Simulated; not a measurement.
Isolated molecules relaxed with PBE0-D4/def2-TZVP; ΔE leaves out vibrations. CBS: MP2 limit from def2 TZ/QZ plus the TZ coupled-cluster correction, frozen cores. This one scheme is used for every species. DFT in def2-TZVPP. Scalar relativity is left out up to krypton. One conformer a species, not always the lowest.

`C[CH2][Zn][CH2]C` + `C#CCO` → `C[CH2][ZnH]` + `C#CCOCC`  (formal exchange of groups at a Zn–C bond)

```json
{"level": "r2SCANh-D4", "ΔE (kJ/mol)": "32.1"}
{"level": "LC-ωPBE", "ΔE (kJ/mol)": "34.8"}
```

**Question.** What does CCSD(T)/CBS give? (An estimate is asked.)

**Answer.** The calculation gave: +38.6 kJ/mol. The listed levels differ from it by -6.5, -3.8 kJ/mol.

Largest T1 diagnostic among the species: 0.013.

The D4 term adds −3.8 kJ/mol with B3LYP and −2.2 kJ/mol with PBE0; it sums over pairs of atoms, weighted by their polarisabilities, and B3LYP, whose exchange is more repulsive, gets the larger term. At CCSD(T), def2-SVP lies −12.7 kJ/mol from the extrapolated value and def2-TZVPP −5.0 kJ/mol.

B3LYP here is the variant with VWN-RPA as its local correlation; programs differ in this.

CCSD(T)/CBS has its own doubt, a few kJ/mol, so smaller differences from it don't rank the levels.

Wall-clock times of runs on species here: CCSD(T)/def2-TZVPP single point (2 runs), 21 s to 13 min each. They ran on 4 threads of Arm Neoverse V1 (where recorded). Some shared hosts; development build.
